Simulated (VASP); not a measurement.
# CdO: relaxation of cell and atoms with PBE

Crystal: CdO.

```
CELL_PARAMETERS angstrom
2.83670 0.00000 0.00000
0.00000 2.83670 0.00000
0.00000 0.00000 2.83670
ATOMIC_POSITIONS crystal
Cd 0.00000 0.00000 0.00000
O 0.50000 0.50000 0.50000
```

The cell was built by a generator and needn't be a form met in nature.

```
Program                : VASP 6.6.1
Task                   : relaxation of cell and atoms
Functional             : PBE
Potentials or basis    : VASP PAW PBE potentials, release 64 (Cd, O)
Cutoff                 : 520 eV
k mesh                 : 20 × 20 × 20
Occupations            : gaussian, width 0.1 eV
Spin                   : no spin polarisation
Target pressure        : 75 GPa
Further INCAR settings : ALGO = Fast; EDIFF = 1e-07; IBRION = 2; EDIFFG = -0.002; NSW = 80; ISIF = 3
Target pressure        : 75 GPa
```

- Relaxed volume: 9.53 Å³/atom
- Relaxed cell: a = 2.672 Å, b = 2.672 Å, c = 2.672 Å, α = 90.00°, β = 90.00°, γ = 90.00°
- Space group after relaxing (to 0.05 Å): Pm-3m (No. 221)
- Energy change on relaxing (the enthalpy is what falls): +496.4 meV/atom
- Ionic steps: 16
- Pressure after relaxing: 75.0 GPa
- Band gap on the k mesh: none (metal or under the smearing width)

Step by step:
```tsv
step	energy change (eV)	largest force (eV/Å)	pressure (GPa)	volume (Å³)
1	0.0000	0.0000	18.20	22.83
2	12.5971	0.0000	632.17	11.90
3	0.7549	0.0000	62.94	19.62
4	0.8829	0.0000	69.48	19.31
5	0.9944	0.0000	75.08	19.06
6	0.9616	0.0000	73.44	19.13
7	0.9639	0.0000	73.57	19.13
8	0.9709	0.0000	73.92	19.11
9	0.9711	0.0000	73.92	19.11
10	0.9714	0.0000	73.95	19.11
11	0.9722	0.0000	73.99	19.11
12	0.9737	0.0000	74.06	19.11
13	0.9767	0.0000	74.21	19.10
14	0.9828	0.0000	74.51	19.09
15	0.9950	0.0000	75.11	19.06
16	0.9928	0.0000	75.01	19.07
```

Final structure:
```yaml
crystal:
  lattice:
    - [2.67156, 0.00000, 0.00000]
    - [0.00000, 2.67156, 0.00000]
    - [0.00000, 0.00000, 2.67156]
  atoms:
    - { symbol: Cd, position: [0.00000, 0.00000, 0.00000] }
    - { symbol: O, position: [0.50000, 0.50000, 0.50000] }
```

Levels at points of the mesh, in eV from the Fermi level:
| k point | band 5 | band 6 | band 7 | band 8 | band 9 | band 10 | band 11 | band 12 | band 13 |
| --- | --- | --- | --- | --- | --- | --- | --- | --- | --- |
| (0.00, 0.00, 0.00) | -6.77 | -6.77 | -1.92 | -1.92 | -1.92 | -0.49 | 15.81 | 15.81 | 19.54 |
| (0.50, 0.00, 0.00) | -8.15 | -6.68 | -4.71 | -0.06 | -0.06 | 5.49 | 7.63 | 14.94 | 16.93 |
| (0.50, 0.50, 0.00) | -7.19 | -6.08 | -5.63 | -5.63 | -0.93 | 4.60 | 10.81 | 10.81 | 16.88 |
| (0.50, 0.50, 0.50) | -6.03 | -6.03 | -0.80 | -0.80 | -0.80 | 6.06 | 6.06 | 6.06 | 13.26 |

Run time: 9 min on 1 thread of Intel(R) Xeon(R) Platinum 8259CL CPU @ 2.50GHz (Skylake/Cascade Lake), with other jobs on the host, peak memory 0.23 GiB.

Caveat: the cell is relaxed towards a set pressure, so the enthalpy falls and the energy may rise; the volume moved by over 15 % at a fixed basis, so the end points are rough.
